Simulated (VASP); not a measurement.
# Settings for C₃O₂: relaxation of the atoms

C₃O₂, molecule in box, 5 atoms in the cell. PBE, relaxation of the atoms; PAW potentials O, C (PBE set). VASP 6.6.1.

Wanted: energy within 1 meV/atom; two shortest distances of each atom within 0.01 Å.

POSCAR:
```
C3O2
1.0
   10.0000000000      0.0000000000      0.0000000000
    0.0000000000     14.0000000000      0.0000000000
    0.0000000000      0.0000000000     12.0000000000
O C
2 3
Direct
    0.5362430000      0.3568330000      0.6084570000
    0.4650900000      0.6504110000      0.3989100000
    0.5158190000      0.4254140000      0.5586290000
    0.5058070000      0.4994790000      0.5046220000
    0.4831460000      0.5753390000      0.4435910000
```

The series start from Force threshold EDIFFG (eV/Å): -0.02; Electronic threshold EDIFF (eV): 1e-6; Relaxation method: conjugate gradient, POTIM 0.5; Mixing and least electronic steps: default. Each series keeps the choices made before it, and each single choice may use up half of a tolerance.

## Force threshold EDIFFG (eV/Å)

| Force threshold EDIFFG (eV/Å) | Energy less reference (meV/atom) | Two shortest distances of each atom, largest deviation (Å) |
|---|---|---|
| -0.1 | 0.0 | 0.001 |
| -0.05 | 0.0 | 0.001 |
| -0.03 | 0.0 | 0.001 |
| -0.02 | 0.0 | 0.000 |
| -0.01 (reference) | 0.0 | 0.000 |
| -0.005 | no result | no result |
| -0.002 | no result | no result |

Chosen: -0.1, the loosest value from which every tighter one stays within half of the tolerance (runs without a result left aside).

The chosen run and the next tighter one took the same steps, so the threshold itself isn't tested here.

## Electronic threshold EDIFF (eV)

| Electronic threshold EDIFF (eV) | Energy less reference (meV/atom) | Two shortest distances of each atom, largest deviation (Å) | Time (s) |
|---|---|---|---|
| 0.001 | 0.0 | 0.001 | 22 |
| 0.0001 | 0.0 | 0.000 | 27 |
| 1e-5 | 0.0 | 0.000 | 39 |
| 1e-6 | 0.0 | 0.000 | 72 |
| 1e-7 (reference) | 0.0 | 0.000 | 57 |

Chosen: 0.001, the loosest value from which every tighter one stays within half of the tolerance.

## Relaxation method

| Relaxation method | Energy less reference (meV/atom) | Two shortest distances of each atom, largest deviation (Å) |
|---|---|---|
| conjugate gradient, POTIM 0.5 | 0.0 | 0.000 |
| conjugate gradient, POTIM 0.2 | 0.0 | 0.000 |
| conjugate gradient, POTIM 1.0 | 0.0 | 0.000 |
| quasi-Newton, POTIM 0.5 | 0.0 | 0.001 |
| quasi-Newton, POTIM 0.3, 10 steps kept | 0.0 | 0.001 |
| quasi-Newton, POTIM 0.5, at least 5 electronic steps | 0.0 | 0.000 |
| damped dynamics, POTIM 0.2, SMASS 0.4 | crashed | crashed |
| damped dynamics, POTIM 0.4, SMASS 0.8 | crashed | crashed |
| velocity quench, POTIM 0.1 | crashed | crashed |

Chosen: quasi-Newton, POTIM 0.3, 10 steps kept; it ran faster than the first row here, though the host's load varied.

VASP's message at the runs that stop: internal error in: us.F  at line: 1398 internal ERROR SETYLM_AUG: 62 -29 46 82 61 2 -30 If you are not a developer, you should not encounter this problem. Please submit a bug report.

VASP's message at the runs that stop: internal error in: us.F  at line: 1398 internal ERROR SETYLM_AUG: 69 -71 61 41 68 3 -72 If you are not a developer, you should not encounter this problem. Please submit a bug report.

## Mixing and least electronic steps

| Mixing and least electronic steps | Energy less reference (meV/atom) | Two shortest distances of each atom, largest deviation (Å) | SCF iterations | Time (s) |
|---|---|---|---|---|
| default | 0.0 | 0.000 | 44 | 12 |
| MAXMIX 40 | 0.0 | 0.000 | 53 | 14 |
| NELMIN 4 | 0.0 | 0.000 | 51 | 14 |
| NELMIN 4, MAXMIX 40 | 0.0 | 0.001 | 57 | 16 |
| ALGO Fast | 0.0 | 0.001 | 48 | 16 |

Chosen: default; no other choice that stays within half of the tolerance saves 30 % of the time.

## All choices together

| Input | Energy less reference (meV/atom) | Two shortest distances of each atom, largest deviation (Å) |
|---|---|---|
| program defaults (naive) | 0.0 | 0.001 |
| chosen settings | 0.0 | 0.000 |
| reference settings throughout | 0.0 | 0.000 |

The tolerance is met.

## The input

INCAR:
```
  ALGO = Normal
  EDIFF = 0.001
  EDIFFG = -0.1
  ENCUT = 400
  IBRION = 1
  ISIF = 2
  ISMEAR = 0
  ISYM = 0
  KPAR = 1
  LASPH = T
  LCHARG = F
  LREAL = F
  LWAVE = F
  NELM = 100
  NFREE = 10
  NSW = 150
  POTIM = 0.3
  PREC = Normal
  SIGMA = 0.01
```

KPOINTS:
```
k-points
0
Gamma
  1 1 1
```

Commands:
```
cat potpaw_PBE.64/O/POTCAR potpaw_PBE.64/C/POTCAR > POTCAR
mpirun -np 4 vasp_gam > vasp.out
```

The naive input happens to agree within the tolerance here, in 29 s.

The chosen input took VASP 6.6.1 12 s on 4 cores (Intel Xeon 6975P-C (Granite Rapids)), a shared host.

## An input that fails: ionic step far too long

What the run shows: internal error in: us.F  at line: 1398 internal ERROR SETYLM_AUG: -47 81 1989 53 -48 80 80 If you are not a developer, you should not encounter this problem. Please submit a bug report.

Changes against the starting input:
```
- NELM = 100
- IBRION = 2
- NSW = 150
- POTIM = 0.5
+ NELM = 60
+ IBRION = 3
+ NSW = 30
+ POTIM = 5.0
+ SMASS = 0.4
```
